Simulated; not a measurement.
# Relaxation path: CoGe (rocksalt type)

DFT, PBEsol, PAW with the program's default frozen-core files, scalar-relativistic; a Γ-centred 15×15×15 k mesh, Fermi–Dirac smearing of 0.1 eV, spin-polarised from start moments Co1 1.7 μB. The run relaxes cell and atoms at a target pressure of 0 GPa.

Command: `dft run input.yaml --threads 2 --pin off --max-ram 7168MiB --backend cpu --events-out ev --progress --plain --runs-dir out` It took 17 s on 2 threads of Intel(R) Xeon(R) 6975P-C (Granite Rapids), with other jobs on the host, peak memory 0.44 GiB.

PAW: frozen-core files, cutoff 420 eV; forces are relaxed below 0.005 eV/Å.

Each step lists its free energy a cell above the last geometry, the pressure, the cell vectors (Å), and Cartesian positions (Å) with forces (eV/Å).

The first step:

```
step 1  dF = 7.06 meV  P = 3.91 GPa
  cell 0.0000 2.3547 2.3547  2.3547 0.0000 2.3547  2.3547 2.3547 0.0000
  Co 0.0000 0.0000 0.0000   0.0000 0.0000 0.0000
  Ge 2.3547 2.3547 2.3547   0.0000 0.0000 0.0000
```

The start moments died away, and the runs ended non-magnetic. The PAW files were made under PBE.

Question: Where does the relaxation end, and by which steps?

Answer: After 4 geometries, with conventional a, b, c = 4.746, 4.746, 4.746 Å, at 13.364 Å³/atom (+2.37 % against the start) in space group Fm-3m, with a shortest distance of 2.373 Å and a cell moment of 0.00 μB. The further steps:
```
step 2  dF = 0.90 meV  P = 1.42 GPa
  cell 0.0000 2.3662 2.3662  2.3662 0.0000 2.3662  2.3662 2.3662 0.0000
  Co 0.0000 0.0000 0.0000   0.0000 0.0000 0.0000
  Ge 2.3662 2.3662 2.3662   0.0000 0.0000 0.0000
step 3  dF = 0.00 meV  P = 0.06 GPa
  cell 0.0000 2.3728 2.3728  2.3728 0.0000 2.3728  2.3728 2.3728 0.0000
  Co 0.0000 0.0000 0.0000   0.0000 0.0000 0.0000
  Ge 2.3728 2.3728 2.3728   0.0000 0.0000 0.0000
step 4  dF = 0.00 meV  P = 0.00 GPa
  cell 0.0000 2.3731 2.3731  2.3731 0.0000 2.3731  2.3731 2.3731 0.0000
  Co 0.0000 0.0000 0.0000   0.0000 0.0000 0.0000
  Ge 2.3731 2.3731 2.3731   0.0000 0.0000 0.0000
step 5  dF = -0.34 meV  P = 0.02 GPa  (same geometry on a basis chosen anew; earlier energies don't compare to the last digit)
  cell 0.0000 2.3731 2.3731  2.3731 0.0000 2.3731  2.3731 2.3731 0.0000
  Co 0.0000 0.0000 0.0000   0.0000 0.0000 0.0000
  Ge 2.3731 2.3731 2.3731   0.0000 0.0000 0.0000
```
